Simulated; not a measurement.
Level of theory: DFT PBE, scalar-relativistic, plane waves, PAW. All cells share a 420 eV cutoff and Γ-centred k meshes spaced at most about 0.3 Å⁻¹ (about 0.25 or finer for metals, 2π included). Spin is collinear in cells that carry moments; the others ran without spin or lost their moments.

Each guess is relaxed in cell and atoms at zero pressure, on a coarse mesh first where it starts far from rest and then on a converged one. The steps can't lower the symmetry of the start, but it can rise. Energies are static (0 K, no zero-point motion).

Two unrelaxed guesses for NbTe₈Mo₃:

A.

```
Nb Te Mo
1.0
     3.73463    0.00000    0.00000
    -1.86732    3.23429    0.00000
     0.00000    0.00000   28.70197
Nb Te Mo
1 8 3
Direct
  0.00000 0.00000 0.00000
  0.66667 0.33333 0.18641
  0.66667 0.33333 0.43641
  0.66667 0.33333 0.68641
  0.66667 0.33333 0.93641
  0.33333 0.66667 0.06359
  0.33333 0.66667 0.31359
  0.33333 0.66667 0.56359
  0.33333 0.66667 0.81359
  0.00000 0.00000 0.25000
  0.00000 0.00000 0.50000
  0.00000 0.00000 0.75000
```

B.

```
Nb Te Mo
1.0
     2.72938    0.00000    0.00000
    -1.36469    2.36371    0.00000
     0.00000    0.00000   53.73782
Nb Te Mo
1 8 3
Direct
  0.00000 0.00000 0.00000
  0.33333 0.66667 0.22446
  0.33333 0.66667 0.47446
  0.33333 0.66667 0.72446
  0.33333 0.66667 0.97446
  0.33333 0.66667 0.02554
  0.33333 0.66667 0.27554
  0.33333 0.66667 0.52554
  0.33333 0.66667 0.77554
  0.00000 0.00000 0.25000
  0.00000 0.00000 0.50000
  0.00000 0.00000 0.75000
```

**Question.** Which guess leads to the lower structure, and by how much?

**Answer.** B ends lower, by 130 meV/atom. A: P-3m1 at 28.9 Å³/atom → P-3m1 at 28.6 Å³/atom; B: P-6m2 at 28.9 Å³/atom → P-6m2 at 32.1 Å³/atom. Counting Te atoms around Mo and Nb (those within 1.25 times the shortest such distance or 1.15 times the sum of covalent radii), the end of A and the end of B both have Nb 6, Mo 6. End of A. Conventional cell: a = 3.551 Å, c = 31.417 Å. Nb has 6 Te at 2.80 Å and 6 Nb at 3.55 Å; Te on its first site is surrounded by 3 Mo at 2.76 Å; Mo on a site of symmetry 3m is surrounded by 6 Te at 2.75–2.76 Å; 4 more sites not described. End of B. Conventional cell: a = 3.585 Å, c = 34.606 Å. Nb has 6 Te at 2.80 Å; Te on its first site has 3 Mo at 2.74 Å; Mo on a site of symmetry 3m has 6 Te at 2.74 Å; 4 more sites not described.

Cells without such a test can be saddle points. Shaken at random and relaxed again, the end of B came back. Neither end is the lowest form computed: that has Nb and Mo ordered on 2H molybdenite sites, space group P-6m2 (No. 187) and lies 4 meV/atom below the better end. No dispersion correction is applied, so the spacing and binding between layers, chains or molecules are poorly described (P-6m2, P-3m1), and this can change margins and order among such cells. Spin–orbit coupling, which can matter for Te, is left out. Another magnetic order may lie lower. Some candidate types were left out of the draw beforehand, so a known form may be missing.
